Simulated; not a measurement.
What DFT gives for K₂RuF₆

```
F K Ru
1.0
     5.74314    0.00000    0.00000
    -2.87157    4.97370    0.00000
     0.00000    0.00000    4.61392
F K Ru
6 2 1
Direct
  0.16260 0.83740 0.22600
  0.16260 0.32520 0.22600
  0.67480 0.83740 0.22600
  0.83740 0.16260 0.77400
  0.32520 0.16260 0.77400
  0.83740 0.67480 0.77400
  0.33330 0.66670 0.70880
  0.66670 0.33330 0.29120
  0.00000 0.00000 0.00000
```

Method: r2SCAN, no spin polarisation; PAW, plane waves to 500 eV, 7×7×7 Γ-centred mesh, fermi-dirac occupations (width 0.1 eV), atoms fixed.

Question: What do density and ELF say about some of the short contacts?

Answer: F–Ru at 1.92 Å: least valence density 0.84 e/Å³ and ELF 0.17 there. K–F at 2.80 Å: least valence density 0.07 e/Å³ and ELF 0.02 there. Both are smooth PAW fields, read partly inside the augmentation spheres.

Question: Is it stable against the elements?

Answer: -2.50 eV an atom against the elements' usual phases (free molecules for gases, crystals otherwise, with no correction for O₂ or N₂), so it is bound against them; other compounds may still compete. Relaxing would lower it.

Question: What does the stress say?

Answer: The pressure is 0.0 GPa (compression positive), so with the atoms held at these fractions the cell is close to zero pressure.

Question: Metal or insulator?

Answer: It is a metal, with about 12 states/eV a cell as the mean within 0.25 eV of the Fermi level, mostly Ru d (69 %) and F p (29 %).

Question: Give the Bader charges.

Answer: Bader charges in e: K +0.92, Ru +2.12, F -0.66. In the mean Ru gives up most and F takes most.

Question: Where is the largest force?

Answer: The largest is on F3 (and as large on other atoms): 0.10 eV/Å, components (-0.02, -0.01, 0.10). It makes 135° with the line to a nearest neighbour, Ru9 at 1.92 Å, pointing away from it.

Origin: a known structure type with other elements, at an estimated volume, so it need not be a known compound. Caveats: many states at the Fermi level without spin polarisation, so a magnetic state may lie lower; the Fermi level lies in a narrow band between gaps, which spin or distortion may split; correlation that this level lacks may open a gap in such a compound.

Cost: the run behind this (9 atoms in its input) took 1.8 min of wall time on one thread (processor not recorded). The program was a development build.
